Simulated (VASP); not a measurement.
Runs of VASP 6.6.1 on SmS. The structure is cubic, space group F-43m (No. 216). Conventional cell: a = 6.599 Å, b = 6.599 Å, c = 6.599 Å, α = 90.00°, β = 90.00°, γ = 90.00°. Sm (site symmetry -43m) has 4 S at 2.86 Å as nearest neighbours. S (site symmetry -43m) is surrounded by 4 Sm at 2.86 Å. Measurements of this composition are mostly on another form, of space group No. 225.

```csv
level,gap on the mesh (eV),pressure (GPa),moment (μB),relaxed volume (Å³/atom)
LDA,none,0.0,6.00,(c)
revPBE,none,0.0,6.00,35.21
RPBE,none,0.0,6.00,35.64
BLYP,none,0.0,5.99,(b)
PBEsol,none,0.0,6.00,32.00
vdW-DF-cx,none,0.0,6.00,32.42
PBE,none,-0.1,6.00,(a)
rev-vdW-DF2,none,0.0,6.00,33.01
```

Alike in all rows: task relaxation of cell and atoms; potentials or basis VASP PAW PBE potentials, release 64 (Sm, S); spin collinear, ferromagnetic start; cell relaxed; k mesh 5 × 5 × 5; cutoff (eV) 600; smearing fermi-dirac 0.05 eV.

Task: Estimate the missing entries.

Result: (a) 34.10; (b) 36.22; (c) 31.01.

Caveats: the magnetic or orbital state may not be the lowest; spin-orbit coupling is left out, which moves the levels of the heavy elements; without U or exact exchange the f levels are misplaced, which can close gaps and shift moments and volumes; the PAW data sets were made with another functional, which shifts forces and pressure a little (some runs).

A k mesh can miss the band edges, and the runs leave out spin-orbit coupling on Sm.

A gap of «none» marks a metal or a gap under the smearing width.

Timing: 8 timed runs behind this (inputs of 2 atoms) took 86 s to 10 min of wall time each (median 1.9 min), on one MPI rank of Intel Xeon 6975P-C (Granite Rapids). Among them: RPBE cell relaxation, 86 s; revPBE cell relaxation, 87 s; LDA cell relaxation, 1.9 min; PBE cell relaxation, 2 min; rev-vdW-DF2 cell relaxation, 9.2 min; vdW-DF-cx cell relaxation, 10 min. This isn't a like-for-like benchmark. The hosts were shared with other jobs, which can slow a run.
